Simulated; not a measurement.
A free-standing honeycomb monolayer of ZnSe, relaxed with r2SCAN: 6 runs in a plane-wave code, each a calculation of independent-particle optics. The sheet's in-plane cell has a = 4.054 Å, b = 4.054 Å (γ = 120.0°), and its outermost atoms lie 0.00 Å apart along the normal. Zn is surrounded by 3 Se at 2.34 Å; Se is surrounded by 3 Zn at 2.34 Å. Spin-unpolarised throughout. Whether this structure exists isn't addressed.

```
CELL_PARAMETERS angstrom
4.05428 0.00000 0.00000
-2.02714 3.51111 0.00000
0.00000 0.00000 24.60000
ATOMIC_POSITIONS crystal
Zn 0.33333 0.66667 0.33328
Se 0.66667 0.33333 0.33339
```
Two periodic directions, a and b.

On meshes this coarse, single peaks can be features of the mesh. No local fields, no excitons; the zone sum runs over the cells of the mesh, and ε∞ includes the bands left out of the spectrum. Up to four peaks are listed, those above 15 % of the tallest and inside the complete range; the four can differ from row to row. Rows marked drawn have settings drawn at random (some not listed).

```
functional  k mesh  broadening (eV)    scissors (eV)  range (eV)  settings  direct gap on the mesh before scissors (eV)  ε∞ xx  ε∞ yy  ε∞ zz  complete up to (eV)  tallest peaks of mean ε₂ (eV)
       PBE   6×6×1              0.1             0.00        0–14    chosen                                         1.89   2.07   2.07   1.36                 14.0            2.05 4.60 5.05 6.70
    r2SCAN   6×6×1              0.1             0.00        0–14    chosen                                         2.46   1.86   1.86   1.33                 14.0            2.60 5.10 5.55 7.20
       LDA   6×6×1              0.1             0.00        0–14    chosen                                         1.70   2.17   2.17   1.37                 14.0            1.85 4.45 4.90 6.65
       PBE   6×6×1              0.1  1.19 (to HSE06)        0–14    chosen                                         1.89   1.84   1.84   1.32                 14.0            3.25 5.80 6.25 7.90
       LDA   6×6×1             0.25             1.50        2–20     drawn                                         1.70   1.86   1.86   1.31                 20.0                 3.80 6.20 8.20
       PBE   6×6×1             0.15             0.00        0–15     drawn                                         1.89   2.07   2.07   1.36                 15.0                 2.20 5.00 6.80
```

A sheet's ε refers to the whole height of the cell: ε − 1 falls as one over that height, zz lacks the depolarisation, and means are over the plane.

Spin-orbit coupling is left out.

Timing: 6 timed runs behind this (inputs of 2 atoms) took 55 s to 1.7 min of wall time each (median 59 s), on 4 threads of Arm Neoverse N1. Launch command: `dft run input.yaml --threads 4 --pin off --max-ram 5529MiB --backend cpu --events-out ev --progress --plain --runs-dir out`. The hosts were shared, and the program was a development build.
